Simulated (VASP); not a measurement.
# GaAs (R3m) in VASP: single point with HSE06

Aim: the single point of GaAs with HSE06.

All numbers are computed with VASP 6.6.1; they aren't measurements. Logs are shortened: lines on timing, memory, paths and dates and some standing lists are left out, and cuts for length are marked.

## (1) The structure

It takes space group R3m (No. 160, trigonal). Conventional cell: a = 4.033 Å, b = 4.033 Å, c = 10.009 Å, α = 90.00°, β = 90.00°, γ = 120.00°. Around Ga (site symmetry 3m) lie 4 As at 2.48 to 2.49 Å. Around As (site symmetry 3m) lie 4 Ga at 2.48 to 2.49 Å.

The cell was built by a generator and isn't the measured one.

## (2) Single point, HSE06

Contents of POSCAR:

```
GaAs
1.0
    0.0251244442      2.8767488887      2.8767488887
    2.8767488887      0.0251244442      2.8767488887
    2.8767488887      2.8767488887      0.0251244442
Ga As
1 1
Direct
    0.0004461000      0.0004461000      0.0004461000
    0.2495540000      0.2495540000      0.2495540000
```

Contents of INCAR.step1:

```
  PREC = Accurate
  ENCUT = 520
  EDIFF = 1E-5
  ISMEAR = 0
  SIGMA = 0.02
  LREAL = False
  LASPH = True
  NELM = 60
  ALGO = Normal
  ISIF = 2
  LWAVE = True
  LCHARG = False
  NBANDS = 16
  GGA = PE
```

Contents of INCAR.step2:

```
  PREC = Accurate
  ENCUT = 520
  EDIFF = 1E-6
  ISMEAR = 0
  SIGMA = 0.02
  LREAL = False
  LASPH = True
  NELM = 60
  ALGO = Normal
  ISIF = 2
  LWAVE = False
  LCHARG = False
  GGA = PE
  LHFCALC = True
  HFSCREEN = 0.2
  PRECFOCK = Normal
  NBANDS = 16
  ISTART = 1
```

Contents of KPOINTS:

```
Automatic mesh
0
Gamma
  6 6 6
```

Potentials or basis: VASP PAW PBE potentials, release 64 (Ga_d, As).

Launch:

```console
$ cat potpaw_PBE.64/Ga_d/POTCAR potpaw_PBE.64/As/POTCAR > POTCAR
$ cp INCAR.step1 INCAR
$ mpirun -np 1 vasp_std > vasp.out
$ cp INCAR.step2 INCAR
$ mpirun -np 1 vasp_std > vasp.out
```

OUTCAR:

```text
PREC = Accurate
   ENCUT = 520
   EDIFF = 1E-6
   ISMEAR = 0
   LREAL = False
   LASPH = True
   NELM = 60
   ISIF = 2
   GGA = PE
   LHFCALC = True
   HFSCREEN = 0.2
   PRECFOCK = Normal
   ISTART = 1

 ion  position               nearest neighbor table
   1  0.000  0.000  0.000-   2 2.48   2 2.48   2 2.48   2 2.49
   2  0.250  0.250  0.250-   1 2.48   1 2.48   1 2.48   1 2.49

  LATTYP: Found a trigonal (rhomboedric) cell.
 ALAT       =     4.0684148725
 COS(alpha) =     0.5087142230

  Lattice vectors:

 A1 = (   0.0251244442,   2.8767488887,   2.8767488887)
 A2 = (   2.8767488887,   0.0251244442,   2.8767488887)
 A3 = (   2.8767488887,   2.8767488887,   0.0251244442)

Analysis of symmetry for initial positions (statically):
=====================================================================
 Subroutine PRICEL returns:
 Original cell was already a primitive cell.

 Routine SETGRP: Setting up the symmetry group for a
 trigonal (rhombohedral) supercell.

 Subroutine GETGRP returns: Found  6 space group operations
 (whereof  6 operations were pure point group operations)
 out of a pool of 12 trial point group operations.

The static configuration has the point symmetry C_3v.

Analysis of symmetry for dynamics (positions and initial velocities):
=====================================================================
 Subroutine PRICEL returns:
 Original cell was already a primitive cell.

 Routine SETGRP: Setting up the symmetry group for a
 trigonal (rhombohedral) supercell.

 Subroutine GETGRP returns: Found  6 space group operations
 (whereof  6 operations were pure point group operations)
 out of a pool of 12 trial point group operations.

The dynamic configuration has the point symmetry C_3v.

 Subroutine INISYM returns: Found  6 space group operations
 (whereof  6 operations are pure point group operations),
 and found     1 'primitive' translations

----------------------------------------------------------------------------------------

                                     Primitive cell

  volume of cell :      46.9904

  direct lattice vectors                    reciprocal lattice vectors
     0.025124444  2.876748889  2.876748889    -0.176100999  0.174576315  0.174576315
     2.876748889  0.025124444  2.876748889     0.174576315 -0.176100999  0.174576315
[... 92 lines left out ...]
   ISYM   =      3    0-nonsym 1-usesym 2-fastsym
   POTIM  = 0.5000    time-step for ionic-motion
   TEBEG  =    0.0;   TEEND  =   0.0 temperature during run
   PSTRESS=    0.0 pullay stress
   NELECT =      18.0000    total number of electrons
   NUPDOWN=      -1.0000    fix difference up-down
   EMIN   =  10.00;   EMAX   =-10.00  energy-range for DOS
   EFERMI =   0.00;   METHOD = LEGACY
   ISMEAR =     0;   SIGMA  =   0.02  broadening in eV -4-tet -1-fermi 0-gaus
   EFERMI_NEDOS =   21; number of points for ismear=-14 and -15
   IALGO  =     38    algorithm
   IMIX   =      1    mixing-type and parameters
     AMIX     =   0.40;   BMIX     =  1.00
     AMIX_MAG =   1.60;   BMIX_MAG =  1.00
  volume/ion in A,a.u.               =      23.50       158.55
  Fermi-wavevector in a.u.,A,eV,Ry     =   1.188948  2.246785 19.233143  1.413596
  Thomas-Fermi vector in A             =   2.325066
   LORBIT       =      0    0 simple, 1 ext, 2 COOP (PROOUT), +10 PAW based schemes
   GGA     = PE    functional components
   LHFCALC =     T    Hartree Fock is set to
   PRECFOCK=normal    Normal, Fast or Accurate (Low or Medium for compatibility)
   ENCUT4O =  -1.0   cutoff for four orbital integrals eV
   NKREDX  =     1    reduce k-point grid by
   NKREDY  =     1    reduce k-point grid by
   NKREDZ  =     1    reduce k-point grid by
   AEXX    =    0.2500 exact exchange contribution
   HFSCREEN=    0.2000 screening length (either q_TF or 0.3 A-1)
   HFSCREENC=   0.2000 screening length for correlation (either q_TF or 0.3 A-1)
   ENCUTFOCK=  -1.0 apply spherical cutoff to Coloumb kernel
   IVDW    =     0    specifies the selected vdW correction
   LEPSILON=     F    determine dielectric tensor
   LRPA    =     F    only Hartree local field effects (RPA)
 non-spin polarized calculation
 Gauss-broadening in eV      SIGMA  =   0.02
  energy-cutoff  :      520.00
  volume of cell :       46.99
 maximum number of plane-waves:      1283
  NGX = 24; NGY = 24; NGZ = 24

 number of electron      17.9999987 magnetization

 Free energy of the ion-electron system (eV)
  ---------------------------------------------------
  ext. energy  EPLUGINS =         0.00000000
  ---------------------------------------------------
  free energy    TOTEN  =        -9.86763161 eV

  energy without entropy =       -9.86763161  energy(sigma->0) =       -9.86763161

 E-fermi :   3.2748     XC(G=0):  -7.8168

 val. band max:        3.1737877299   @ k =   0.0000   0.0000   0.0000
 cond. band min:       4.2379375549   @ k =   0.0000   0.0000   0.0000
 fundamental gap:      1.0641498251
 Fermi energy:         3.2748271062

 k-point     1 :       0.0000    0.0000    0.0000
  band No.  band energies     occupation
      1     -14.1878      2.00000
      2     -14.1878      2.00000
      3     -14.1872      2.00000
      4     -14.1156      2.00000
      5     -14.1156      2.00000
      6     -10.5333      2.00000
[... 433 lines left out ...]
      3     -14.1510      2.00000
      4     -14.1274      2.00000
      5     -14.1102      2.00000
      6      -7.9309      2.00000
[... 8 lines left out ...]
     15      16.3239      0.00000
     16      17.3944      0.00000

 [... further k-points ...]

------------------------ aborting loop because EDIFF is reached ----------------------------------------

  FORCE on cell =-STRESS in cart. coord.  units (eV):
  Direction    XX          YY          ZZ          XY          YZ          ZX
  --------------------------------------------------------------------------------------
  -------------------------------------------------------------------------------------
  Total       -0.5267103     -0.5267103     -0.5267103     -0.1518730     -0.1518730     -0.1518730
  in kB      -17.9586405    -17.9586405    -17.9586405     -5.1782417     -5.1782417     -5.1782417
  external PRESSURE =     -17.9586405 kB  Pullay stress =       0.0000000 kB

 VOLUME and BASIS-vectors are now :
 -----------------------------------------------------------------------------
  energy-cutoff  :      520.00
  volume of cell :       46.99
      direct lattice vectors                 reciprocal lattice vectors
     0.025124444  2.876748889  2.876748889    -0.176100999  0.174576315  0.174576315
     2.876748889  0.025124444  2.876748889     0.174576315 -0.176100999  0.174576315
     2.876748889  2.876748889  0.025124444     0.174576315  0.174576315 -0.176100999

 POSITION                                       TOTAL-FORCE (eV/Angst)
 -----------------------------------------------------------------------------------
      0.00258      0.00258      0.00258         0.005279      0.005279      0.005279
      1.44208      1.44208      1.44208        -0.005279     -0.005279     -0.005279
 -----------------------------------------------------------------------------------
    total drift:                                0.000125      0.000123      0.000152

  FREE ENERGIE OF THE ION-ELECTRON SYSTEM (eV)
  ---------------------------------------------------
  free  energy   TOTEN  =        -9.8676316115 eV

  energy  without entropy=       -9.8676316115  energy(sigma->0) =       -9.86763161
```

OUTCAR.step1:

```text
PREC = Accurate
   ENCUT = 520
   EDIFF = 1E-5
   ISMEAR = 0
   LREAL = False
[... 680 lines left out ...]
      0.00258      0.00258      0.00258         0.009241      0.009241      0.009241
      1.44208      1.44208      1.44208        -0.009241     -0.009241     -0.009241
 -----------------------------------------------------------------------------------
    total drift:                                0.000152      0.000152      0.000153

  FREE ENERGIE OF THE ION-ELECTRON SYSTEM (eV)
  ---------------------------------------------------
  free  energy   TOTEN  =        -8.2481029029 eV

  energy  without entropy=       -8.2481029029  energy(sigma->0) =       -8.24810290
```

OSZICAR.step1:

```text
N       E                     dE             d eps       ncg     rms          rms(c)
DAV:   1     0.849902153206E+02    0.84990E+02   -0.89688E+03  1040   0.154E+03
DAV:   2    -0.138028339079E+01   -0.86370E+02   -0.81672E+02  1144   0.312E+02
DAV:   3    -0.829667167426E+01   -0.69164E+01   -0.68939E+01  1328   0.674E+01
DAV:   4    -0.840350692601E+01   -0.10684E+00   -0.10682E+00  1216   0.940E+00
DAV:   5    -0.840501458123E+01   -0.15077E-02   -0.15076E-02  1312   0.101E+00    0.280E+00
DAV:   6    -0.826460016049E+01    0.14041E+00   -0.21455E-01  1576   0.767E+00    0.168E+00
DAV:   7    -0.824657624089E+01    0.18024E-01   -0.60614E-02  1264   0.172E+00    0.559E-01
DAV:   8    -0.824755184800E+01   -0.97561E-03   -0.10297E-02  1192   0.113E+00    0.987E-02
DAV:   9    -0.824797543798E+01   -0.42359E-03   -0.96773E-04  1248   0.380E-01    0.525E-02
DAV:  10    -0.824804693740E+01   -0.71499E-04   -0.72732E-05  1368   0.808E-02    0.285E-02
DAV:  11    -0.824810257742E+01   -0.55640E-04   -0.78644E-05  1152   0.658E-02    0.346E-03
DAV:  12    -0.824810290289E+01   -0.32548E-06   -0.12236E-06  1008   0.151E-02
   1 F= -.82481029E+01 E0= -.82481029E+01  d E =-.939035E-12
```

Run time: 74 min. Hardware: 1 thread of Intel Xeon Platinum 8375C at 2.90GHz (Ice Lake), shared host; peak memory 0.31 GiB.

Results:

```
Free energy            : -9.8676 eV
Pressure               : -1.8 GPa
Largest force          : 0.009 eV/Å
Band gap on the k mesh : 1.06 eV, direct
```

Forces in eV/Å, atoms in the order of the input:
```
Ga   0.005  0.005  0.005
As  -0.005 -0.005 -0.005
```

Caveat: the PAW data sets were made with another functional, which shifts forces and pressure a little.
